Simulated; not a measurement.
Structures of Al$_{2}$P$_{3}$: which is lowest?

Plane-wave DFT with scalar-relativistic PAW potentials, cutoff 420 eV, Γ-centred meshes chosen by cell and gap, Gaussian smearing with energies taken to zero width. Every cell was relaxed (cell and atoms) in a run of its own, within the symmetry of its start. Functional: PBE.

Relaxed structures (starts from databases or built by putting these elements on another compound's sites):
A. Pn-3m, 10 atoms in the computed cell, a = 5.783 Å; sites (symmetry × multiplicity) Al .-3m × 4, P -42.m × 6; start: built
B. C2/m, 5 atoms in the computed cell, a = 6.758 Å, b = 3.437 Å, c = 7.444 Å, β = 104.0°; sites (symmetry × multiplicity) Al m × 4, P 2/m × 2 + m × 4; start: built
C. P4/mbm, 10 atoms in the computed cell, a = 7.162 Å, c = 3.002 Å; sites (symmetry × multiplicity) Al m.2m × 4, P 4/m.. × 2 + m.2m × 4; start: built
D. R-3m, 5 atoms in the computed cell, a = 3.553 Å, c = 22.496 Å; sites (symmetry × multiplicity) Al 3m × 6, P -3m × 3 + 3m × 6; start: built
E. P-62m, 5 atoms in the computed cell, a = 5.170 Å, c = 3.538 Å; sites (symmetry × multiplicity) Al -6.. × 2, P m2m × 3; start: built

Task: Rank them by energy. Could pressure change the order?

Result:
| structure | group | E − E(lowest) (meV/atom) | V (Å³/atom) | gap on mesh (eV) |
| --- | --- | --- | --- | --- |
| B | C2/m | 0.0 | 16.78 | 0.00 |
| D | R-3m | 75 | 16.39 | 0.00 |
| A | Pn-3m | 216 | 19.34 | 0.00 |
| E | P-62m | 319 | 16.38 | 0.00 |
| C | P4/mbm | 381 | 15.40 | 0.00 |

B is lowest, 75 meV/atom under D. C is denser by 1.38 Å³/atom, so pressure favours it: ΔE/ΔV, with ΔE in eV and 1 eV/Å³ = 160.2 GPa, gives about 44 GPa for equal enthalpy if both cells were rigid; at such pressures compression changes ΔV much, so this is a scale only. Other structures may lie lower than all of these, and vibrations aren't counted.

Run times: 5 timed runs behind this (PBE cell relaxation; inputs of 5 to 10 atoms) needed 39 s to 2.9 min of wall time each (median 98 s), on one thread of Intel Xeon 6975P-C (Granite Rapids) or Intel Xeon Platinum 8259CL (Skylake/Cascade Lake). Launch command: `dft run input.yaml --threads 1 --pin off --max-ram 2560MiB --backend cpu --events-out ev --progress --plain --runs-dir out`. The hosts were shared, and the program was a development build.
